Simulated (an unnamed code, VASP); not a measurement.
## Si14C13 (Si_C) in two plane-wave programs

Wanted: the spread between two codes on one cell, functional and k mesh. The cell is taken from a series of runs on this material, whose earlier steps may have relaxed, scaled, displaced or heated it; both programs get it as it stands.

Method: plane waves, with VASP 6.6.1 beside it; r2SCAN, in the unnamed code.

## 1. The starting structure

The cell holds 54 atoms: 28 Si and 26 C. Its edges and angles: a = 9.242 Å, b = 9.242 Å, c = 9.242 Å, α = 60.0°, β = 60.0°, γ = 60.0°. It derives from SiC (SiC (F-43m)). Nearest the centre at fractional (0.417, 0.417, 0.417): Si15 at 0.02 Å, Si18 at 2.12 Å, Si24 at 2.12 Å, Si16 at 2.13 Å, Si14 at 2.16 Å, C47 at 3.13 Å, C49 at 3.13 Å, C43 at 3.13 Å. The cell carries charge −2.

As a file:

```xyz
54
Lattice="0.0000 6.5348 6.5348 6.5348 0.0000 6.5348 6.5348 6.5348 0.0000" Properties=species:S:1:pos:R:3 pbc="T T T"
Si    6.5370    6.5352   13.0654
Si    2.1876    8.7130    6.5289
Si   10.8977   10.8932   13.0650
Si    2.1860    6.5356    8.7135
Si    4.3523    2.1841    2.1840
Si    6.5437   10.8907    8.7135
Si    4.3644    6.5340   10.8913
Si    6.5436    8.7131   10.8895
Si    8.7164   10.8910   10.8908
Si    6.5350    8.7137    2.1797
Si    2.1924    4.3504    2.1845
Si    4.3632    6.5370    2.1764
Si    2.1908    2.1849    4.3458
Si    4.2007    4.1964    4.1938
Si    5.4352    5.4358    5.4293
Si    6.6804    6.6730    4.2174
Si    4.3627    2.1785    6.5369
Si    6.6757    4.2242    6.6685
Si    8.7164    6.5359    6.5351
Si    0.0020    4.3574    4.3562
Si    2.1842    6.5374    4.3565
Si    4.3635    8.7153    4.3562
Si    2.1851    4.3557    6.5359
Si    4.2231    6.6743    6.6742
Si    6.5431    8.7134    6.5355
Si    4.3637    4.3560    8.7102
Si    6.5417    6.5369    8.7099
Si    8.7145    8.7132    8.7082
C     1.0942    1.0902    1.0873
C     3.2732    3.2694    1.0793
C     5.4517    5.4451    1.0910
C     3.2753    1.0811    3.2689
C     5.4659    3.2289    3.2275
C     7.6669    5.4411    3.2291
C     5.4512    1.0936    5.4441
C     7.6650    3.2309    5.4406
C     9.8050    5.4475    5.4446
C     1.0863    3.2692    3.2656
C     3.2353    5.4624    3.2285
C     5.4453    7.6603    3.2312
C     3.2350    3.2287    5.4589
C     7.6679    7.6630    5.4470
C     5.4475    3.2318    7.6578
C     7.6679    5.4474    7.6614
C     9.8101    7.6226    7.6212
C     1.0978    5.4455    5.4442
C     3.2386    7.6607    5.4378
C     5.4532    9.8001    5.4465
C     3.2360    5.4406    7.6601
C     5.4544    7.6631    7.6607
C     7.6275    9.8061    7.6205
C     5.4522    5.4475    9.7979
C     7.6284    7.6222    9.8033
C     9.8082    9.8025    9.8010
```

## 2. The unnamed code: single point, r2SCAN

The unnamed code runs on its default PAW (the set named soft_2) files.

A single point takes one fixed geometry, so differences don't come from the geometry; what else differs is listed under the comparison.

Input file input.yaml:

```yaml
crystal:
  checkpoint: "../qm2_M2.relax.run"
  host: checkpoint
total_charge: -2
basis:
  ecutwfc: 500
  xc_grid: 2
hamiltonian:
  xc: r2scan
kpoints:
  mp_grid: { grid: [2, 2, 2], shift: [0.5, 0.5, 0.5] }
magnetization:
  spin_polarized: true
  initial_magnetization: 2
  spin_locking: { lock_magnetization: hard }
scf:
  occupations: { method: fixed }
  max_iter: 100
output:
  forces: true
  eigenvalues: true
  charged_corrections:
    epsilon: 7.01
    static_epsilon: 10.34
    defect_position: [0.416667, 0.416667, 0.416667]
  eigenstates: { localisation: true }
  populations: true
  efg: {}
  band_densities: [{ bands: [v1, v1] }, { bands: [c1, c1] }]
  write_density: true
  write_potential: true
  volumetric_format: npy
  elf: true
checkpoint:
  read: "../qm2_M2.relax.run"
  write: "../qm2_M2.point.run"
  compress: false
  write_wavefunctions: false
  write_every: 100000
```

Command:

```console
$ dft run input.yaml --threads 4 --pin off --max-ram 7536MiB --backend cpu --events-out ev --progress --plain --runs-dir out
```

Numbers of over 12 decimals in the logs are rounded to 6 here.

The program printed:

```text
Warning: This run holds its total moment fixed (magnetization.spin_locking.lock_magnetization: hard) and mixes its density by anderson or broyden (scf.mixing.algorithm, typed or taken by auto). Slabs with a fixed moment have converged under broyden above another state at the same moment, at the default mixing steps and at smaller ones, and under scf.lower_state_search: standard, light or off a state that such a mixer [...]
crystal.checkpoint: the structure is that of <dir>, a `relax` run, at its step 8: its result, under r2scan at a charge of -2 e; 54 atoms read, 0 with a starting moment; crystal.structure_sha256 for this input is
Engine: dft, aarch64-unknown-linux-gnu
Pseudopotentials: kind: paw
Pseudopotential: Si, paw, valence charge 4, recommended cutoff 500 eV (meta_gga), Si.paw
Pseudopotential: C, paw, valence charge 4, recommended cutoff 500 eV (meta_gga), C.paw
Functional definition: r2SCAN
  parameter k0 = 0.174
  parameter k1 = 0.065
  parameter a1 = 4.9479
  exchange = r2scan_x(k0 = k0, k1 = k1, a1 = a1)
  correlation = r2scan_c
Crystal: 54 atoms, lattice volume = 558.130 Å³
Basis set: ecut = 500 eV, 14163 PW (Γ), exchange–correlation on 144×144×144 points (8 copies of the dense FFT grid, shifted against one another)
Bands: 164, of which v1, the nominal top of the filled ones, is band 109 counted from 1 (108 counted from 0)
Symmetry: 1 space group operations
Space group: P1 (ITA 1), of the structure as read, at distance tolerance 8.2e-5 Å
Magnetic group: BNS 1.1 (UNI 1), of the structure as read, at distance tolerance 8.2e-5 Å
k-points: 4 of 8 (time reversal used)
Non-local potential: Si, projectors of the file, l = 0: 2, l = 1: 2, l = 2: 2
Non-local potential: C, projectors of the file, l = 0: 2, l = 1: 2, l = 2: 1
PAW form: soft (Blöchl's): semilocal exchange-correlation on the pseudo side does not see the compensation charge
PAW frozen core: Si, regenerated for the run's functional (the file was generated under x = pbe(κ = 0.804, μ = 0.219515), c = pbe(β = 0.066725))
PAW frozen core: C, regenerated for the run's functional (the file was generated under x = pbe(κ = 0.804, μ = 0.219515), c = pbe(β = 0.066725))
PAW one-centre angular grid: Si, 302 points (default); XC on 160 Gauss nodes
PAW one-centre angular grid: C, 302 points (default); XC on 239 of its mesh's 2573 points in the sphere
Initial density: read from a saved state, or passed on in memory by an earlier SCF of this step, an earlier step, the calling program or the single point that the run made first
Stability of the state it starts from, as read at its close in the collinear treatment: not read, because the mixer in use, unlike msr1, does not test its closes by its own steps (another_mixer); its run was given moments
Starting moments: Σ|m| = 2 μB on 54 of 54 sites; this step starts from the density that it was given
Initial wavefunctions: those read from a saved state, or passed on in memory by an earlier step or the calling program
Functional: x = r2scan, c = r2scan; τ floored in thin density (d = 2e-4 eV/Å³)
SCF iter   1: F=—  HF=-24424.273099 eV  |F-HF|=—  |Δ(HF+E_count)|=         —  Δρ=9.21e-7 (↑9.21e-7 ↓8.69e-7)  dr2=1.81e-8  dr2_τ=4.50e-11  dr2_m=1.29e-11  M=2.000 μB ∫|m|=2.030 μB  β_m=1.20  ethr=2.63e-11  ⟨swp⟩=3.0  Hψ=3062  notcnv=0
preconditioner: auto → Resta (q_TF=auto, 2.333 Å⁻¹)  ε∞=4.3  [insulator: Δε(μ)=0.119 eV  Ē_g=12.704 eV  n_scr=112 (ndim 8)  ℏωp=23.2 eV  f_vac=0.000  ε∞_Penn≈4.3]
spin=Collinear: Resta preconditioning applied to the charge; magnetization (m = ρ↑ − ρ↓) channel mixes plain (no charge-response kernel on spin).
SCF iter   2: F=-24424.273099 eV  HF=-24424.273099 eV  |F-HF|=5.41e-9  |Δ(HF+E_count)|=   4.47e-9  Δρ=7.28e-7 (↑7.28e-7 ↓6.89e-7)  dr2=1.14e-8  dr2_τ=2.77e-11  dr2_m=5.46e-12  M=2.000 μB ∫|m|=2.030 μB  ethr=8.31e-12  ⟨swp⟩=6.5  Hψ=5578  notcnv=0
SCF 1 converged in 2 iterations: F = -24424.273099 eV  dr2 = 1.14e-8
  greatest PAW one-centre occupation: 0.716 electrons in one spin orbital (limit 2), on the Si atom at site 27 (counted from 0), in its partial waves of l = 0
this state was not tested for a lower state beside it, because the mixer in use, unlike msr1, does not test its closes by its own steps (another_mixer; see scf.mixing.algorithm and scf.lower_state_search)
SCF converged after 2 iterations
Magnetization: 2.0000 μB (110.0000 up, 108.0000 down)
Absolute magnetization: 2.0319 μB (∫|ρ↑−ρ↓|, with the PAW one-centre terms)
[...]
E_corr1          = +1.441202  (monopole, q²α_M/2εL)
  F Makov-Payne    = n/a  (the rows are of the electrons' constant alone; dft place-levels tells what screens the charge)
  no potential alignment in this run, which stands beside a crystal: run the host's input off dft write-host-input, and read the two finished runs by dft place-levels (neither reads a slab, a wire or a sheet, whose cell leaves a vacuum)
--- Band table (eV; the first three rows and the last of 8) ---
  k-point 0 ↑: bands = [... 105 lower, 9.6122, 10.0965, 10.1011, 11.8685, 12.1407, 12.1835, 12.7786, 12.9200, ... 51 higher]
  k-point 1 ↑: bands = [... 105 lower, 9.0870, 9.7594, 9.9164, 11.4619, 12.6429, 12.8375, 13.1726, 13.3505, ... 51 higher]
  k-point 2 ↑: bands = [... 105 lower, 9.0845, 9.7587, 9.9200, 11.4653, 12.6596, 12.8165, 13.1857, 13.3327, ... 51 higher]
  k-point 3 ↓: bands = [... 105 lower, 9.1333, 9.8207, 9.9520, 11.7019, 12.9107, 12.9877, 13.4248, 13.4966, ... 51 higher]
--- Löwdin populations: 54 sites ---
  site symbol       q [e]    m [muB]
     0     Si      2.9382     0.0459
     1      C      5.0529     0.0243
     2     Si      2.9225     0.0476
     3      C      5.0479     0.0174
     4     Si      2.9352     0.0451
     5      C      5.0441     0.0175
     6     Si      2.9243     0.0513
     7      C      5.0457     0.0131
     8     Si      2.9303     0.0583
     9      C      5.0494     0.0230
    10     Si      2.9218     0.0447
    11      C      5.0463     0.0126
    12     Si      2.9346     0.0460
    13      C      5.0415     0.0123
    14     Si      2.9211     0.0433
    15      C      5.0453     0.0108
    16     Si      2.9228     0.0400
    17      C      5.0432     0.0157
    18     Si      2.9220     0.0467
    19      C      5.0484     0.0182
    20     Si      2.9300     0.0567
    21      C      5.0472     0.0190
    22     Si      2.9212     0.0427
    23      C      5.0453     0.0108
[...]
46     Si      2.9220     0.0402
    47      C      5.0409     0.0119
    48     Si      2.9223     0.0398
    49      C      5.0428     0.0148
    50     Si      2.9231     0.0403
    51      C      5.0431     0.0161
    52     Si      2.9332     0.0339
    53      C      5.0443     0.0195
  spilling = 0.011902 (of n_electrons = 218.000000)
--- Band densities, each state counted as filled ---
  window                                       electrons  max residual (eV)  cut levels
  bands: [v1, v1]                    1.000000 + 1.000000             2.2e-5           0
  bands: [c1, c1]                    1.000000 + 1.000000             1.7e-5           0
```

Wall time 59 s (4 threads of Arm Neoverse V1, shared host); peak memory 2.8 GiB.

## 3. VASP: single point, r2SCAN

The same cell, functional and mesh now go to VASP, with its own data sets.

Lines of VASP's logs that name or quote its potential files are left out.

Input file INCAR:

```
SYSTEM = Si14C13
PREC = Accurate
ENCUT = 580
EDIFF = 1E-06
NELM = 200
ISMEAR = 0
SIGMA = 0.01
LREAL = Auto
ALGO = Normal
METAGGA = R2SCAN
LASPH = .TRUE.
NELECT = 218
NBANDS = 152
ISPIN = 2
MAGMOM = 0.01 0.01 0.01 0.01 0.01 0.01 0.01 0.01 0.01 0.01 0.01 0.01 0.01 0.01 0.01 0.01 0.01 0.01 0.01 0.01 0.01 0.01 0.01 0.01 0.01 0.01 0.01 0.01 0.01 0.01 0.01 0.01 0.01 0 0 0 0.01 0.01 0.01 0 0.01 0.01 0 0.01 0.01 0.01 0 0 0.01 0.01 0 0.01 0.01 0.01
LORBIT = 11
LWAVE = .FALSE.
LCHARG = .FALSE.
ISIF = 2
ISYM = 0
NUPDOWN = 2
GGA_COMPAT = .FALSE.
LMIXTAU = .TRUE.
KPAR = 4
```

Input file POSCAR:

```
Si14C13
1.0
    0.0000000000      6.5348422423      6.5348422423
    6.5348422423      0.0000000000      6.5348422423
    6.5348422423      6.5348422423      0.0000000000
Si C
28 26
Direct
    0.9995360163      0.9998046929      0.0005255718
    0.9988219425      0.0002745627      0.3344884851
    0.9992970248      0.9999878810      0.6676492567
    0.9995020822      0.3338964322      0.0006178337
    0.0012051221      0.3330005084      0.3330153019
    0.9992924323      0.3340911153      0.6672716945
    0.9993343924      0.6673170711      0.0005441717
    0.9991854292      0.6671958075      0.3341476634
    0.9996726904      0.6669083076      0.6669310250
    0.3334736008      0.0000721248      0.9999443873
    0.3322568464      0.0020276583      0.3334652886
    0.3328431571      0.0002045956      0.6674818788
    0.3320613334      0.3329638569      0.0022777593
    0.3205566810      0.3212107828      0.3216003925
    0.4154619739      0.4153685255      0.4163589480
    0.3221210147      0.3232495893      0.6990266726
    0.3330419582      0.6672756534      0.0003232237
    0.3226548608      0.6978037436      0.3237561640
    0.3331873161      0.6668558010      0.6669780661
    0.6665504835      0.0000642882      0.0002491020
    0.6664039714      0.0002515860      0.3339909972
    0.6662801199      0.0003351551      0.6673887801
    0.6661537857      0.3340076911      0.0003741920
    0.6982081309      0.3231197459      0.3231254585
    0.6661013552      0.3339931011      0.6672676077
    0.6658522835      0.6670280367      0.0007253687
    0.6660518869      0.6667871556      0.3342589954
    0.6661843484      0.6663906957      0.6671550731
    0.0828863856      0.0835041521      0.0839404899
    0.0822917747      0.0828703582      0.4180099958
    0.0829756196      0.0839827814      0.7502726639
    0.0822240608      0.4180023144      0.0832090347
    0.0757831092      0.4181012252      0.4183250789
    0.0767659762      0.4173636300      0.7558646638
    0.0831343431      0.7499529894      0.0842158855
    0.0770027079      0.7555423454      0.4174077770
    0.0831747627      0.7499852317      0.7504321806
    0.4168802963      0.0828355357      0.0833921167
    0.4174156874      0.0766226481      0.4184688123
    0.4167061857      0.0777473823      0.7555252493
    0.4171938810      0.4181644908      0.0768804897
    0.4163977692      0.4171367270      0.7562459878
    0.4163960698      0.7554456412      0.0781552622
    0.4163029208      0.7560851237      0.4172952189
    0.4157559050      0.7504912913      0.7507055496
    0.7492037230      0.0839027237      0.0840964442
    0.7544133436      0.0777046709      0.4178791536
    0.7493251209      0.0841370460      0.7503412470
    0.7547760051      0.4174201611      0.0777723419
    0.7551393330      0.4171470269      0.4175205705
    0.7497560470      0.4163811748      0.7508284630
    0.7493083922      0.7500279611      0.0842926944
    0.7496039600      0.7505490256      0.4167902031
    0.7494705309      0.7503436843      0.7505586133
```

Input file KPOINTS:

```
Points of the shifted mesh
8
Reciprocal
 0.2500000000  0.2500000000  0.2500000000 1
 0.2500000000  0.2500000000  0.7500000000 1
 0.2500000000  0.7500000000  0.2500000000 1
 0.2500000000  0.7500000000  0.7500000000 1
 0.7500000000  0.2500000000  0.2500000000 1
 0.7500000000  0.2500000000  0.7500000000 1
 0.7500000000  0.7500000000  0.2500000000 1
 0.7500000000  0.7500000000  0.7500000000 1
```

The projector-augmented-wave data sets are Si and C (PBE family, release 64).

Command:

```console
$ mpirun -np 8 vasp_std
```

The program printed:

```text
[banner, memory and clock lines left out]
running    8 mpi-ranks, on    1 nodes
[...]
|                                                                             |
|           W    W    AA    RRRRR   N    N  II  N    N   GGGG   !!!           |
|           W    W   A  A   R    R  NN   N  II  NN   N  G    G  !!!           |
|           W    W  A    A  R    R  N N  N  II  N N  N  G       !!!           |
|           W WW W  AAAAAA  RRRRR   N  N N  II  N  N N  G  GGG   !            |
|           WW  WW  A    A  R   R   N   NN  II  N   NN  G    G                |
|           W    W  A    A  R    R  N    N  II  N    N   GGGG   !!!           |
|                                                                             |
|     For optimal performance we recommend to set                             |
|       NCORE = 2 up to number-of-cores-per-socket                            |
|     NCORE specifies how many cores store one orbital (NPAR=cpu/NCORE).      |
|     This setting can greatly improve the performance of VASP for DFT.       |
[...]
DAV:   5    -0.575383155033E+03   -0.39074E-01   -0.38985E-01  6008   0.140E+00BRMIX: very serious problems
 the old and the new charge density differ
 old charge density:   216.00000 new  218.00000
BRMIX: very serious problems
 the old and the new charge density differ
 old charge density:   216.00000 new  218.00000
BRMIX: very serious problems
 the old and the new charge density differ
 old charge density:   216.00000 new  218.00000
BRMIX: very serious problems
 the old and the new charge density differ
 old charge density:   216.00000 new  218.00000
    0.484E+01
DAV:   6    -0.513976853941E+03    0.61406E+02   -0.14332E+02  5480   0.231E+01    0.282E+01
DAV:   7    -0.487189517231E+03    0.26787E+02   -0.10842E+01  5584   0.813E+00    0.113E+01
DAV:   8    -0.490704698359E+03   -0.35152E+01   -0.13004E+01  5664   0.866E+00    0.599E+00
DAV:   9    -0.493079516391E+03   -0.23748E+01   -0.31601E+00  5440   0.510E+00    0.218E+00
[...]
DAV:  20    -0.494392656774E+03   -0.18202E-05   -0.24012E-06  3984   0.396E-03    0.868E-03
DAV:  21    -0.494392657944E+03   -0.11705E-05   -0.12001E-06  3168   0.292E-03    0.155E-03
DAV:  22    -0.494392658078E+03   -0.13326E-06   -0.39562E-07  3120   0.150E-03
   1 F= -.49439266E+03 E0= -.49439233E+03  d E =-.654441E-03  mag=     2.0000
```

Parts of OUTCAR (step 3):

```text
  FREE ENERGIE OF THE ION-ELECTRON SYSTEM (eV)
  ---------------------------------------------------
  free  energy   TOTEN  =      -494.3926580776 eV

  energy  without entropy=     -494.3920036361  energy(sigma->0) =     -494.39233086

 magnetization (x)
# of ion       s       p       d       tot
------------------------------------------
    1        0.002   0.011   0.000   0.012
    2        0.002   0.011   0.000   0.013
    3        0.002   0.010   0.000   0.011
    4        0.002   0.011   0.000   0.013
    5        0.002   0.011   0.000   0.014
    6        0.001   0.009   0.000   0.011
    7        0.001   0.009   0.000   0.011
    8        0.002   0.009   0.000   0.011
    9        0.002   0.009   0.000   0.010
   10        0.002   0.011   0.000   0.013
   11        0.002   0.010   0.000   0.012
   12        0.002   0.009   0.000   0.010
   13        0.002   0.011   0.000   0.013
[...]
--------------------------------------------------
tot          0.185   0.227   0.000   0.412
```

The run ends at a pressure of 12.91 GPa, with forces up to 0.25 eV/Å.

## 4. Differences

Known differences besides the potentials themselves: VASP starts from the moments at which the unnamed code ended; VASP keeps PBE cores, the unnamed code makes them for the functional; fixed occupations in the unnamed code, narrow Gaussian smearing in VASP; the cutoff is 500 eV in the unnamed code and 580 eV in VASP (PREC = Accurate, projectors in real space). Total energies have different zeros and are not compared.

Both answers:

```csv
quantity,unnamed code,VASP,difference
"total moment, fixed by the input (μB)",2.00,2.00,0.00
```

Forces on 7 of the 54 atoms, those with the largest forces and the largest differences (eV/Å; atoms numbered as in POSCAR):

```csv
atom,"unnamed code x, y, z","VASP x, y, z"
Si1,"0.001, 0.000, 0.001","0.083, 0.007, 0.064"
Si5,"-0.004, 0.004, 0.000","0.104, -0.088, -0.111"
Si10,"0.002, -0.001, 0.003","0.077, -0.046, -0.056"
Si11,"0.002, 0.001, 0.005","-0.108, 0.108, -0.085"
Si13,"0.003, 0.003, -0.004","-0.105, -0.104, 0.094"
Si14,"0.001, -0.004, -0.003","0.159, 0.130, 0.151"
Si28,"0.000, -0.001, 0.000","0.078, 0.003, 0.064"
```

The forces differ by 45 meV/Å r.m.s., where the r.m.s. force is 0.003 eV/Å in the unnamed code and 0.044 eV/Å in VASP: the atoms lie near their places of rest in the unnamed code, so a percentage would say little (all taken over all components). The cell carries a charge of -2 e against a uniform background, so its pressure also hangs on how the neutralising background is counted, and in a defect's cell a gap may be the spacing between its levels.

## 5. What came out

| Quantity | Value |
| --- | --- |
| r.m.s. force difference (single point, r2SCAN) | 45 meV/Å |

**Reading.** The r.m.s. force difference is 45 meV/Å (single point, r2SCAN), beyond the 12 meV/Å picked in this series as the mark of a large difference. The single point, r2SCAN pair compares unlike magnetic states, so its differences don't measure the programs. What causes the difference of the single point, r2SCAN pair stays open here. Such differences can come from data sets, numerical settings and the points named under the comparisons, not from the functional's error against experiment.

[Lines on the potential files, build, host, timing and source positions are cut from VASP's logs without a mark.]

[Logs are printed without paths, hosts, clocks, repeated set-up lines and the standing remarks that a program may print on its own settings, such as how far it seeks lower states.]

[Hosts, paths, dates, database ids (printed as entryN), source tags and the programs' standing remarks are cut or masked in the printed files.]

[VASP runs that did not converge can be left out without a line of their own.]
